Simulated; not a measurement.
Method: DFT PBE, scalar-relativistic, plane waves, PAW. All cells share a 420 eV cutoff and Γ-centred k meshes spaced at most about 0.3 Å⁻¹ (about 0.25 or finer for metals, 2π included). Collinear spin in cells that started with moments and kept them past the coarse steps, no spin elsewhere.

Temperature and zero-point effects are left out.

Compare these two cells of Al₂Ru₃, each relaxed at this level.

A. (no spin)

```xyz
5
Lattice="4.1055 0.0000 0.0000 -2.0528 3.5555 0.0000 0.0000 0.0000 5.1316" Properties=species:S:1:pos:R:3 pbc="T T T"
Al    2.0528    1.1852    4.3605
Al    0.0000    2.3703    0.7710
Ru    2.0528    1.1852    1.8758
Ru    0.0000    2.3703    3.2558
Ru    0.0000    0.0000    0.0000
```

B. (site moments Ru 0.7 μB)

```xyz
5
Lattice="2.7661 0.0000 0.0000 0.0000 2.7661 0.0000 0.0000 0.0000 9.6501" Properties=species:S:1:pos:R:3 pbc="T T T"
Al    1.3831    0.0000    2.1579
Al    0.0000    1.3831    7.4923
Ru    0.0000    0.0000    0.0000
Ru    1.3831    0.0000    5.6821
Ru    0.0000    1.3831    3.9680
```

Question: Which is lower in energy, and by how much?

Answer: B is lower, by 166 meV/atom. A has space group P-3m1 (No. 164), 15.0 Å³/atom and no gap on its mesh; B has space group P-4m2 (No. 115), 14.8 Å³/atom and no gap. Counting all near atoms (those within 1.25 times the shortest distance at each site; a plus sign parts nearer from farther groups; a slash parts the counts of unlike sites), A has Al 11, Ru 8+3/6+6 and B has Al 10, Ru 8/12. Their magnetic states differ too, which can make part of the margin. In A, around Al lie 8 Ru at 2.48–2.65 Å and 3 Al at 2.83 Å; Ru on a site of symmetry 3m is surrounded by 5 Al at 2.48–2.65 Å, 3 Ru at 2.74 Å and 3 Ru at 3.02 Å; Ru on a site of symmetry -3m is surrounded by 6 Al at 2.49 Å and 6 Ru at 3.02 Å. In B, around Al lie 6 Ru at 2.56–2.67 Å and 4 Al at 2.77 Å; around Ru on a site of symmetry -4m2 lie 4 Al at 2.56 Å and 4 Ru at 2.77 Å; Ru on a site of symmetry 2mm has 4 Ru at 2.60 Å, 4 Al at 2.67 Å and 4 Ru at 2.77 Å. Both come from invented guesses.

Another magnetic order may lie lower. Cells relaxed within their symmetry can be saddle points.

The preference for B doesn't follow from the number of Al–Ru contacts: Al has 8 Ru neighbours in A but only 6 in B, and the shortest of these contacts are also in A. What B gains is Ru–Ru bonding. Its Ru atoms meet at 2.60 and 2.77 Å, close to the spacing in the elemental metal, whereas most Ru–Ru contacts in A are stretched to 3.02 Å. In so Ru-rich a composition, better 4d–4d overlap probably outweighs the loss of mixed Al sp–Ru d contacts.

The moment on Ru in B is unexpected, since elemental Ru and equiatomic RuAl are not magnetically ordered. Broad 4d bands usually keep Ru below the Stoner threshold. A narrowed band in this layered arrangement could lift it above, but semilocal functionals also tend to exaggerate weak itinerant magnetism by omitting spin fluctuations. The ordering of the two cells doesn't show that either would resist decomposition into RuAl and elemental Ru.

Timing: of two of the runs behind this (PBE cell relaxation; inputs of 5 atoms), the shorter took 93 s of wall time and the longer 6.7 min, on one thread of Arm Neoverse V1. Launch command: `dft run input.yaml --threads 1 --pin off --max-ram 2560MiB --backend cpu --events-out ev --progress --plain --runs-dir out`. The hosts were shared with other jobs. The program was a development build.
